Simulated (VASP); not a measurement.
# PbSe: relaxed cell and band gap, by functional

PbSe, Fm-3m (no. 225), 2 atoms in the cell.

| Functional | Volume (Å³/atom) | Change from the starting volume (fraction) | Gap, path and mesh (eV) | Time (s) |
|---|---|---|---|---|
| B1WC (libxc) | 28.24 | -0.015 | 0.76 | 1418 |
| PBE0-1/3 | 29.08 | 0.014 | 1.70 | 1276 |
| B3PW91 (libxc) | 29.61 | 0.033 | 1.23 | 1232 |

Limits: Spin-orbit coupling is left out, and with elements this heavy it changes the gap; unscreened exchange converges slowly with the k mesh, and this mesh is modest.

## Input of the first row

INCAR.step1:
```
  PREC = Accurate
  ENCUT = 550
  EDIFF = 1E-5
  ISMEAR = 0
  SIGMA = 0.02
  LREAL = F
  LASPH = T
  GGA_COMPAT = F
  ALGO = Normal
  NELM = 150
  ISIF = 2
  LWAVE = T
  LCHARG = F
  GGA = PE
  KPAR = 4
```

INCAR.step2:
```
  PREC = Accurate
  ENCUT = 550
  EDIFF = 1E-7
  ISMEAR = 0
  SIGMA = 0.02
  LREAL = F
  LASPH = T
  GGA_COMPAT = F
  ALGO = Normal
  NELM = 150
  ISIF = 3
  LWAVE = F
  LCHARG = F
  GGA = LIBXC
  LIBXC1 = HYB_GGA_XC_B1WC
  LHFCALC = T
  AEXX = 0.16
  PRECFOCK = Normal
  IBRION = 2
  EDIFFG = -0.005
  NSW = 60
  ISTART = 1
  KPAR = 4
```

INCAR.step3, as INCAR.step2 but for:
```
- NSW = 60
- ISTART = 1
+ NSW = 40
```

INCAR.step4, as INCAR.step3 but for:
```
- ISIF = 3
- IBRION = 2
- EDIFFG = -0.005
- NSW = 40
+ ISIF = 2
+ NBANDS = 17
+ HFRCUT = -1
```

KPOINTS:
```
k-points
0
Gamma
  4 4 4
```

KPOINTS_OPT:
```
path GXWKGLUWLK,UX
3
line-mode
reciprocal
 0.0000000000  0.0000000000  0.0000000000  G
 0.5000000000  0.0000000000  0.5000000000  X

 0.5000000000  0.0000000000  0.5000000000  X
 0.5000000000  0.2500000000  0.7500000000  W

 0.5000000000  0.2500000000  0.7500000000  W
 0.3750000000  0.3750000000  0.7500000000  K

 0.3750000000  0.3750000000  0.7500000000  K
 0.0000000000  0.0000000000  0.0000000000  G

 0.0000000000  0.0000000000  0.0000000000  G
 0.5000000000  0.5000000000  0.5000000000  L

 0.5000000000  0.5000000000  0.5000000000  L
 0.6250000000  0.2500000000  0.6250000000  U

 0.6250000000  0.2500000000  0.6250000000  U
 0.5000000000  0.2500000000  0.7500000000  W

 0.5000000000  0.2500000000  0.7500000000  W
 0.5000000000  0.5000000000  0.5000000000  L

 0.5000000000  0.5000000000  0.5000000000  L
 0.3750000000  0.3750000000  0.7500000000  K

 0.6250000000  0.2500000000  0.6250000000  U
 0.5000000000  0.0000000000  0.5000000000  X
```

POSCAR.step1:
```
PbSe
1.0
    0.0000000000      3.0606500000      3.0606500000
    3.0606500000      0.0000000000      3.0606500000
    3.0606500000      3.0606500000      0.0000000000
Pb Se
1 1
Direct
    0.0000000000      0.0000000000      0.0000000000
    0.5000000000      0.5000000000      0.5000000000
```

Commands (each step's output is kept before the next begins):
```
cat potpaw_PBE.64/Pb_d/POTCAR potpaw_PBE.64/Se/POTCAR > POTCAR
cp INCAR.step1 INCAR
cp POSCAR.step1 POSCAR
mpirun -np 4 vasp_std > vasp.out
cp INCAR.step2 INCAR
mpirun -np 4 vasp_std > vasp.out
cp CONTCAR POSCAR
rm WAVECAR CHG
cp INCAR.step3 INCAR
mpirun -np 4 vasp_std > vasp.out
cp CONTCAR POSCAR
rm WAVECAR CHG
cp INCAR.step4 INCAR
mpirun -np 4 vasp_std > vasp.out
```

Changes of the last row against the first:
```
(steps 2 and 3 and 4)
- LIBXC1 = HYB_GGA_XC_B1WC
- AEXX = 0.16
+ LIBXC1 = HYB_GGA_XC_B3PW91
+ AEXX = 0.2
```

VASP 6.6.1 took 1418 s on 4 cores (Intel Xeon 6975P-C (Granite Rapids)), a shared host.
